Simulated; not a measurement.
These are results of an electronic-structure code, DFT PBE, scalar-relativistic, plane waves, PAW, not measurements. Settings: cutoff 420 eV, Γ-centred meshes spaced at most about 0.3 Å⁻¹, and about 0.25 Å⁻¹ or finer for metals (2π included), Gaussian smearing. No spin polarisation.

All energies are static (0 K, no zero-point motion).

Two relaxed structures of MgNi5Te6:

A.

Space group P-31m (No. 162). a = 7.107 Å, b = 7.107 Å, c = 5.434 Å, α = 90.00°, β = 90.00°, γ = 120.00°
| atom | site | symmetry | x | y | z |
| --- | --- | --- | --- | --- | --- |
| Mg | 1a | -3.m | 0.0000 | 0.0000 | 0.0000 |
| Ni | 2d | 3.2 | 0.3333 | 0.6667 | 0.5000 |
| Ni | 1b | -3.m | 0.0000 | 0.0000 | 0.5000 |
| Ni | 2c | 3.2 | 0.3333 | 0.6667 | 0.0000 |
| Te | 6k | ..m | 0.3465 | 0.0000 | 0.2589 |

B.

Space group P-3m1 (No. 164). a = 4.071 Å, b = 4.071 Å, c = 16.589 Å, α = 90.00°, β = 90.00°, γ = 120.00°
| atom | site | symmetry | x | y | z |
| --- | --- | --- | --- | --- | --- |
| Mg | 1a | -3m. | 0.0000 | 0.0000 | 0.0000 |
| Ni | 2c | 3m. | 0.0000 | 0.0000 | 0.3419 |
| Ni | 2c | 3m. | 0.0000 | 0.0000 | 0.1806 |
| Ni | 1b | -3m. | 0.0000 | 0.0000 | 0.5000 |
| Te | 2d | 3m. | 0.3333 | 0.6667 | 0.1068 |
| Te | 2d | 3m. | 0.3333 | 0.6667 | 0.4202 |
| Te | 2d | 3m. | 0.3333 | 0.6667 | 0.7348 |

Question: Which would you expect to be lower, and how large is the difference?

Answer: B is lower, by 40 meV/atom. A has Mg and Ni ordered on nickel arsenide sites, space group P-31m (No. 162), 19.8 Å³/atom and no gap on its mesh; B has Mg and Ni ordered on nickel arsenide sites, space group P-3m1 (No. 164), 19.8 Å³/atom and no gap. Counting Te atoms around Mg and Ni (those within 1.25 times the shortest such distance or 1.15 times the sum of covalent radii, 1.27 where that leaves under three), A and B both have Mg 6, Ni 6. Both come from invented guesses. Shaken at random and relaxed again, B came back.

Spin–orbit coupling, which can matter for Te, is left out. A magnetic state wasn't ruled out in cells without spin, among them P-3m1. Cells without such a test can be saddle points.
